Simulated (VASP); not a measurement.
LiBH4: relaxation of cell and atoms with PBE

Crystal: LiBH4.

```
Li B H
1.0
     2.78107    0.00000    0.00000
     0.00000    2.78107    0.00000
     0.00000    0.00000    5.08424
Li B H
1 1 4
Cartesian
  1.3905 1.3905 2.5421
  0.0000 0.0000 0.0000
  0.0000 0.0000 3.6846
  1.3905 0.0000 0.0000
  0.0000 1.3905 0.0000
  0.0000 0.0000 1.3997
```

The cell was built by a generator and needn't be a form met in nature.

```yaml
Program: VASP 6.6.1
Task: relaxation of cell and atoms
Functional: PBE
Potentials_or_basis: VASP PAW PBE potentials, release 64 (Li_sv, B, H)
Cutoff: 600 eV
k_mesh: 14 × 14 × 8
Occupations: gaussian, width 0.1 eV
Spin: no spin polarisation
Dipole_correction: no
Further_INCAR_settings: ALGO = Fast; EDIFF = 1e-07; IBRION = 2; EDIFFG = -0.01; NSW = 100; ISIF = 3
```

```json
{
 "Relaxed volume": "6.53 Å³/atom",
 "Relaxed cell": "a = 2.786 Å, b = 2.786 Å, c = 5.052 Å, α = 90.00°, β = 90.00°, γ = 90.00°",
 "Space group after relaxing (to 0.05 Å)": "P4/mmm (No. 123)",
 "Energy gained by relaxing": "0.1 meV/atom",
 "Ionic steps": "5",
 "Pressure after relaxing": "-0.1 GPa",
 "Largest force after relaxing": "0.009 eV/Å",
 "Band gap on the k mesh": "none (metal or under the smearing width)"
}
```

Forces in eV/Å, atoms in the order of the input:
```
Li   0.000  0.000  0.000
B    0.000  0.000  0.000
H    0.000  0.000 -0.009
H    0.000  0.000  0.000
H    0.000  0.000  0.000
H    0.000  0.000  0.009
```

The path:
```
step  energy change (eV)  largest force (eV/Å)  pressure (GPa)  volume (Å³)
   1              0.0000                0.0368           -0.31        39.32
   2             -0.0004                0.0059           -0.11        39.25
   3             -0.0005                0.0205            0.06        39.19
   4             -0.0006                0.0177            0.03        39.19
   5             -0.0008                0.0093           -0.07        39.21
```

Final structure:
```cif
data_structure
_symmetry_space_group_name_H-M 'P 1'
_symmetry_Int_Tables_number 1
_cell_length_a 2.7858
_cell_length_b 2.7858
_cell_length_c 5.0523
_cell_angle_alpha 90.000
_cell_angle_beta 90.000
_cell_angle_gamma 90.000
_cell_volume 39.21
loop_
_atom_site_label
_atom_site_type_symbol
_atom_site_fract_x
_atom_site_fract_y
_atom_site_fract_z
_atom_site_occupancy
Li1 Li 0.50000 0.50000 0.50000 1
B1 B 0.00000 0.00000 0.00000 1
H1 H 0.00000 0.00000 0.72467 1
H2 H 0.50000 0.00000 0.00000 1
H3 H 0.00000 0.50000 0.00000 1
H4 H 0.00000 0.00000 0.27533 1
```

Levels at points of the mesh, in eV from the Fermi level:
```tsv
k point	band 2	band 3	band 4	band 5	band 6	band 7	band 8	band 9
(0.00, 0.00, 0.00)	-13.62	-7.40	-4.52	1.07	2.41	2.41	6.32	6.90
(0.50, 0.00, 0.00)	-10.73	-8.43	-5.72	-2.80	2.85	3.35	3.55	5.86
(0.50, 0.50, 0.00)	-7.16	-7.16	-7.10	-4.47	2.18	3.23	3.23	4.02
(0.00, 0.00, 0.50)	-13.49	-8.62	-1.23	1.09	1.81	2.46	2.46	7.41
(0.50, 0.00, 0.50)	-10.47	-8.41	-7.13	0.64	1.42	2.67	3.57	5.89
(0.50, 0.50, 0.50)	-7.12	-7.12	-6.66	-5.39	2.23	2.23	3.75	5.41
```

Run time: 3.1 min on 1 thread of Intel(R) Xeon(R) Platinum 8488C (Sapphire Rapids) (shared host), peak memory 0.22 GiB.

Caveat: the cutoff is under 1.25 times the usual one of these potentials, so pressure, stress and relaxed cells hold a basis-set (Pulay) error.
